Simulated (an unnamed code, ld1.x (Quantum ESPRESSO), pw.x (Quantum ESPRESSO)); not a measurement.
P: does the TM potential hold in the solid?

- Element: P (Z = 15)
- Generator: ld1.x (Quantum ESPRESSO) 7.5
- Type: norm-conserving Troullier–Martins (Kleinman–Bylander form)
- Functional: PBE
- Relativity: scalar-relativistic
- Frozen core: [Ne]
- Valence charge: 5
- Reference configuration: 3s2 3p1 (charge +2)
- Partial waves: 3p (bound): rc 1.30 bohr; 3s (bound): rc 1.25 bohr
- Local potential: the s channel
- Core correction: a·sin(br)/r model core, default radius (core density twice the valence density)

Crystal test: sc P in pw.x 7.5, no spin, 13³ k-points, Fermi–Dirac smearing 0.01 Ry, cutoffs 135/540 Ry. The reference is all-electron LAPW (unnamed code) with the same functional, mesh and smearing; V0 and B0 come from Birch–Murnaghan fits to the pressures at five volumes. Errors are pseudo minus all-electron; Δ is the rms difference of the E(V) curves that follow from these fits, minima aligned, over ±6 % about the mean V0. Mesh and smearing are coarse, so the numbers serve the comparison and aren't converged zero-temperature values; the lattice is a test structure that the element need not adopt.

| V (Å³/atom) | P all-electron (GPa) | P pseudo (GPa) |
| --- | --- | --- |
| 13.890 | 7.01 | 21.84 |
| 14.255 | 3.42 | 17.03 |
| 14.621 | 0.27 | 12.94 |
| 14.987 | -2.41 | 9.51 |
| 15.352 | -4.62 | 6.57 |

All-electron: a0 = 2.447 Å (V0 = 14.66 Å³/atom), B0 = 113.3 GPa.

Pseudopotential: mean pressure error (GPa): +12.84. The pressure does not cross zero within the volumes sampled, so no fit is given. This is a poor potential for the solid.

Problem. At the middle volume, how do free energy and pressure move when the wave cutoff is lowered (ecutrho kept at four times it)?

Solution.

| cutoff (Ry) | shift of F (meV/atom) | shift of P (GPa) |
| --- | --- | --- |
| 61 | +75.5 | -1.74 |
| 81 | +38.0 | -1.02 |
| 108 | +5.7 | -0.33 |

The run at the middle volume (84 k-points, 7 iterations) took about 17 s on one core of a shared host (Neoverse-V1, 32 threads, 247 GiB, load 14).
